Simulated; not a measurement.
## GdSe: what a change of element does

Level of theory: DFT, PBE, scalar-relativistic, spin polarisation where moments were expected; plane waves to 420 eV with PAW datasets, Gaussian smearing of 0.05 eV.

GdSe was relaxed to zero pressure in the wurtzite structure, built from a prototype.

The structure is hexagonal, space group P6_3mc (No. 186). The conventional cell has a = 4.331 Å, b = 4.331 Å, c = 8.351 Å, α = 90.00°, β = 90.00°, γ = 120.00°. Gd (site symmetry 3m) is surrounded by 4 Se at 2.83 to 2.84 Å. Se (site symmetry 3m) has 4 Gd at 2.83 to 2.84 Å as nearest neighbours. Neighbours are those within 15 % of a site's shortest distance, so a longer bond may be listed from one end only.

Results for GdSe: a (Å) 4.331, c (Å) 8.351, V (Å³/atom) 33.92, shortest unlike bond (Å) 2.83, gap (eV) metal, largest moment (μB) 7.01, moments parallel, E_f (eV/atom) -1.38.

Problem. All Se is replaced by Te and the cell relaxed again in the same space group. What comes out?

Solution. GdTe: a (Å) 4.555, c (Å) 9.166, V (Å³/atom) 41.18, shortest unlike bond (Å) 3.04, gap (eV) metal, largest moment (μB) 7.05, moments parallel, E_f (eV/atom) -0.95.

The volume changes by +21.4 %, or +6.7 % in mean length, and the shortest unlike bond by 0.21 Å. The formation energy moves by 0.43 eV/atom, so GdSe is the more strongly bound against its own elements. That goes with its larger difference in electronegativity (Pauling: Se 2.55, Te 2.10, Gd 1.20).

Whether GdSe and GdTe form in this structure isn't claimed. The magnetic order is the one that the runs kept or chose among a few; it needn't be the lowest. Without a U the 4f levels of Gd lie too near the Fermi level. The heavy elements are treated without spin–orbit coupling. E_f is the formation energy from the elements run alike, at 0 K, without zero-point energy or dispersion between the molecules, chains or layers of the solid elements; it is good to about 0.01 eV/atom as a calculation, less where an element has an open f shell.

All runs used the PAW datasets of the set soft_2.

Time and hardware: of two timed runs behind this (inputs of 4 atoms), the shorter took 3.8 min of wall time and the longer 4.2 min, on 2 threads of Arm Neoverse V1 or Arm Neoverse V2. Launch command: `dft run input.yaml --threads 2 --pin off --max-ram 2662MiB --backend cpu --events-out ev --progress --plain --runs-dir out`. The hosts were shared, so the times are rough. The program was a development build.
